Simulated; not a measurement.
**Pa: reading a single point**

```yaml
crystal:
  lattice:
    - [0.00000, 2.35807, 2.35807]
    - [2.35807, 0.00000, 2.35807]
    - [2.35807, 2.35807, 0.00000]
  atoms:
    - { symbol: Pa, position: [0.00000, 0.00000, 0.00000] }
```

Single point with PBE, no spin polarisation. Cutoff 420 eV, PAW datasets, 12×12×12 Γ-centred k mesh, methfessel-paxton filling (width 0.0826 eV).

Q: Metal or insulator?

A: It is a metal, with about 1.9 states/eV a cell as the mean within 0.25 eV of the Fermi level, mostly Pa f (75 %) and Pa d (18 %).

Q: What do density and ELF say about some of the short contacts?

A: Pa–Pa at 3.33 Å: least valence density 0.21 e/Å³ and ELF 0.15 there. Both are smooth PAW fields, read partly inside the augmentation spheres.

Q: What does the stress say?

A: The pressure is -3.2 GPa (compression positive), so with the atoms held at these fractions the cell would first shrink.

Origin: a known structure type with other elements, at an estimated volume, so it need not be a known compound. Caveats: many states at the Fermi level without spin polarisation, so a magnetic state may lie lower.

Time and hardware: the run behind this needed 5.1 s of wall time on one thread (processor not recorded). The program was a development build.
